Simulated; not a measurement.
The calculation used DFT PBE, scalar-relativistic, plane waves, PAW. All cells share a 420 eV cutoff and Γ-centred k meshes spaced about 0.3 Å⁻¹ or finer (0.25 for metals, 2π included). No spin polarisation in the final relaxations.

Temperature and zero-point effects are left out. All come from trial cells, and lower structures may exist.

Task: These unrelaxed guesses for In2SiH2 are each relaxed within their symmetry. Order them by the energy at which they end, lowest first.
1.

```xyz
10
Lattice="5.0464 0.0000 0.0000 0.0000 8.4352 0.0000 0.0000 0.0000 4.1995" Properties=species:S:1:pos:R:3 pbc="T T T"
In    0.0000    2.4287    2.0998
In    2.5232    6.0065    2.0998
In    0.0000    6.0065    2.0998
In    2.5232    2.4287    2.0998
Si    1.2616    4.2176    0.1783
Si    3.7848    4.2176    4.0212
H     4.5300    0.0000    1.0536
H     3.0396    0.0000    1.0536
H     0.5164    0.0000    3.1459
H     2.0068    0.0000    3.1459
```

2.

```xyz
5
Lattice="-2.6669 2.6669 3.0654 2.6669 -2.6669 3.0654 2.6669 2.6669 -3.0654" Properties=species:S:1:pos:R:3 pbc="T T T"
In    0.0000    2.6669    1.5327
In    2.6669    0.0000    1.5327
Si    0.0000    0.0000    0.0000
H     0.0000    0.0000    3.5493
H     0.0000    0.0000    2.5814
```

3.

```xyz
5
Lattice="3.9661 0.0000 0.0000 -1.9830 3.4347 0.0000 0.0000 0.0000 7.4260" Properties=species:S:1:pos:R:3 pbc="T T T"
In    1.9830    1.1449    3.7130
In    0.0000    0.0000    0.0000
Si    1.9830    1.1449    0.0000
H     0.0000    2.2898    5.2895
H     0.0000    2.2898    2.1365
```

Result: 2 (ends in I4/mmm, 0 meV/atom), 1 (ends in Pmma, 34 meV/atom), 3 (ends in P-6m2, 82 meV/atom). Even the lowest end lies +0.23 eV/atom against the elements.

Weakly bound directions are ill-defined at this level, which has no dispersion term (Pmma), and this can change margins and order among such cells. With hydrogen, zero-point motion can shift such differences by 10 meV/atom or more. With atoms moved at random, I4/mmm came back. Without a clear test, and held by symmetry: Pmma and P-6m2.

Some candidate types were left out of the draw beforehand, so a known form may be missing.

Timing: 6 of the runs behind this (PBE cell relaxation; inputs of 5 to 10 atoms) needed 8.4 to 90 s of wall time each (median 54 s), on one thread of Arm Neoverse V1. Launch command: `dft run input.yaml --threads 1 --pin off --max-ram 2560MiB --backend cpu --events-out ev --progress --plain --runs-dir out`. The hosts were shared with other jobs. The program was a development build.
